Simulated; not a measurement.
All numbers below come from DFT PBE, scalar-relativistic, plane waves, PAW. Settings: cutoff 420 eV, Γ-centred meshes spaced at most about 0.3 Å⁻¹, and about 0.25 Å⁻¹ or finer for metals (2π included), Gaussian smearing. No spin polarisation.

Each guess is relaxed in cell and atoms at zero pressure, on a coarse mesh first where it starts far from rest and then on a converged one. The steps can't lower the symmetry of the start, but it can rise. Energies are static (0 K, no zero-point motion).

Two unrelaxed guesses for SiAgBr6:

A.

```xyz
8
Lattice="0.0000 5.1000 5.1000 5.1000 0.0000 5.1000 5.1000 5.1000 0.0000" Properties=species:S:1:pos:R:3 pbc="T T T"
Si    5.1000    5.1000    5.1000
Ag    0.0000    0.0000    0.0000
Br    2.5797    5.1000    5.1000
Br    5.1000    2.5797    5.1000
Br    5.1000    5.1000    2.5797
Br    7.6203    5.1000    5.1000
Br    5.1000    7.6203    5.1000
Br    5.1000    5.1000    7.6203
```

B.

```xyz
8
Lattice="6.1320 0.0000 0.0000 0.0000 6.1320 0.0000 0.0000 0.0000 6.1320" Properties=species:S:1:pos:R:3 pbc="T T T"
Si    3.0660    3.0660    3.0660
Ag    0.0000    0.0000    0.0000
Br    4.7754    3.0660    3.0660
Br    1.3567    3.0660    3.0660
Br    3.0660    4.7754    3.0660
Br    3.0660    1.3567    3.0660
Br    3.0660    3.0660    4.7754
Br    3.0660    3.0660    1.3567
```

**Question.** Where do they end, and which end is lower?

**Answer.** A ends lower, by 299 meV/atom. A: Fm-3m at 33.2 Å³/atom → Fm-3m at 36.4 Å³/atom; B: Pm-3m at 28.8 Å³/atom → Pm-3m at 68.6 Å³/atom. Counting Br atoms around Ag and Si (those within 1.25 times the shortest such distance or 1.15 times the sum of covalent radii; the shortest distance is added where it is long for a bond), the end of A has Si 6, Ag 6 and the end of B has Si 6, Ag 24 from 6.0 Å. End of A. Conventional cell: a = 10.517 Å. Si is surrounded by 6 Br at 2.42 Å; around Ag lie 6 Br at 2.84 Å; around Br lie 1 Si at 2.42 Å and 1 Ag at 2.84 Å. End of B. Conventional cell: a = 8.187 Å. Si has 6 Br at 2.39 Å; Ag is surrounded by 24 Br at 6.03 Å (long contacts); around Br lie 1 Si at 2.39 Å, 5 Br at 3.38–3.40 Å, 1 Br at 4.79 Å, 1 Si at 5.79 Å and 4 Ag at 6.03 Å.

Ends held by symmetry can be saddle points. No dispersion correction is applied, so the spacing and binding between layers, chains or molecules are poorly described (Pm-3m), and this can change margins and order among such cells. In Fm-3m, Pm-3m an odd number of electrons in the primitive cell allows no gap without spin; a larger cell or a magnetic state could open one. A magnetic state wasn't ruled out in cells without spin, among them Fm-3m, Pm-3m.
